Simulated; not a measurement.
Method: DFT PBE, scalar-relativistic, plane waves, PAW, and for the lanthanide a 4f-in-core norm-conserving potential. Settings: cutoff 690 eV, Γ-centred meshes spaced at most about 0.3 Å⁻¹, and about 0.25 Å⁻¹ or finer for metals (2π included), Gaussian smearing. No spin polarisation.

All energies are static (0 K, no zero-point motion).

Compare these two cells of Ho₄Pd, each relaxed at this level.

A.

```yaml
crystal:
  lattice:
    - [5.42173, 0.00000, 0.00000]
    - [0.00000, 5.42173, 0.00000]
    - [0.00000, 0.00000, 5.42173]
  atoms:
    - { symbol: Ho, position: [0.00000, 0.50000, 0.50000] }
    - { symbol: Ho, position: [0.50000, 0.50000, 0.00000] }
    - { symbol: Ho, position: [0.50000, 0.00000, 0.50000] }
    - { symbol: Ho, position: [0.00000, 0.00000, 0.00000] }
    - { symbol: Pd, position: [0.50000, 0.50000, 0.50000] }
```

B.

```yaml
crystal:
  lattice:
    - [-3.37502, 3.37502, 3.37502]
    - [3.37502, -3.37502, 3.37502]
    - [3.37502, 3.37502, -3.37502]
  atoms:
    - { symbol: Ho, position: [0.00000, 0.00000, 0.50000] }
    - { symbol: Ho, position: [0.50000, 0.00000, 0.00000] }
    - { symbol: Ho, position: [0.00000, 0.50000, 0.00000] }
    - { symbol: Ho, position: [0.50000, 0.50000, 0.50000] }
    - { symbol: Pd, position: [0.00000, 0.00000, 0.00000] }
```

Problem. Which form is favoured at zero pressure, and by what margin per atom?

Solution. A is lower, by 180 meV/atom. A has space group Pm-3m (No. 221), 31.9 Å³/atom and no gap on its mesh; B has space group Im-3m (No. 229), 30.8 Å³/atom and no gap. Counting all near atoms (those within 1.25 times the shortest distance at each site; a plus sign parts nearer from farther groups; a slash parts the counts of unlike sites), A has Ho 2/12+8, Pd 6 and B has Ho 2+6, Pd 8. The lower one is the more open, so pressure narrows the difference. In A, around Ho on a site of symmetry 4/mmm lie 2 Pd at 2.71 Å and 12 Ho at 3.83 Å; around Ho on a site of symmetry m-3m lie 12 Ho at 3.83 Å; around Pd lie 6 Ho at 2.71 Å. In B, around Ho lie 2 Pd at 2.92 Å and 6 Ho at 3.38 Å; Pd has 8 Ho at 2.92 Å. Both come from invented guesses.

Cells relaxed within their symmetry can be saddle points.

The lanthanide is trivalent by construction, without f bands, f moments or other valences.
